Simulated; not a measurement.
All numbers below come from DFT PBE, scalar-relativistic, plane waves, PAW. Settings: cutoff 420 eV, Γ-centred meshes spaced at most about 0.3 Å⁻¹, and about 0.25 Å⁻¹ or finer for metals (2π included), Gaussian smearing. No spin polarisation.

Temperature and zero-point effects are left out.

Two forms of Li4ZrO3 were relaxed alike.

A.

```
CELL_PARAMETERS angstrom
4.95107 -2.00641 0.00000
4.95107 2.00641 0.00000
-4.50024 0.00000 5.08609
ATOMIC_POSITIONS crystal
Li 0.82552 0.82552 0.25392
Li 0.12616 0.12616 0.69363
Li 0.63879 0.63879 0.40603
Li 0.36854 0.36854 0.60664
Zr 0.99941 0.99941 0.00504
O 0.07858 0.07858 0.37259
O 0.90569 0.90569 0.62374
O 0.55622 0.55622 0.03841
```

B.

```
CELL_PARAMETERS angstrom
1.54278 0.89073 9.11775
-1.54278 0.89073 9.11775
0.00000 -1.78145 9.11775
ATOMIC_POSITIONS crystal
Li 0.41441 0.41441 0.41441
Li 0.14246 0.14246 0.14246
Li 0.58559 0.58559 0.58559
Li 0.85754 0.85754 0.85754
Zr 0.00000 0.00000 0.00000
O 0.27535 0.27535 0.27535
O 0.50000 0.50000 0.50000
O 0.72465 0.72465 0.72465
```

Question: Which would you expect to be lower, and how large is the difference?

Answer: A is lower, by 97 meV/atom. A has space group Cm (No. 8), 12.6 Å³/atom and a gap of 0.67 eV on its mesh; B has space group R-3m (No. 166), 9.4 Å³/atom and no gap. Counting O atoms around Li and Zr (those within 1.25 times the shortest such distance or 1.15 times the sum of covalent radii; a plus sign parts nearer from farther groups; a slash parts the counts of unlike sites), A has Li 2/3/4, Zr 4 and B has Li 3/3+1, Zr 6. The lower one is the more open, so pressure narrows the difference. In A, Li on its first site has 3 O at 2.02–2.07 Å, 1 Li at 2.45 Å, 1 Li at 2.65 Å, 2 Li at 2.93 Å and 3 Zr at 3.11–3.17 Å; Zr is surrounded by 4 O at 2.06–2.09 Å, 4 Li at 2.89 Å and 6 Li at 3.09–3.20 Å; around O on its first site lie 1 Li at 1.90 Å, 1 Zr at 2.06 Å and 4 Li at 2.06–2.17 Å; 5 more sites not described. In B, Li on its first site has 3 O at 1.89 Å, 1 O at 2.34 Å, 3 Li at 2.45 Å and 3 Zr at 2.84 Å; Zr is surrounded by 6 O at 2.39 Å, 6 Li at 2.84 Å and 6 Zr at 3.09 Å; around O on a site of symmetry 3m lie 3 Li at 1.89 Å and 3 Zr at 2.39 Å; 2 more sites not described. Origin: A, invented, then shaken at random and relaxed again; B, invented. The lowest form computed isn't among them: it has space group P6_3/mmc (No. 194), 9.2 Å³/atom and lies 8 meV/atom below the best shown.

Kohn–Sham gaps at this level usually fall short of measured ones. Cells relaxed within their symmetry can be saddle points. Some structure types and database cells were kept out of the candidates from the start, so a known form may be missing.
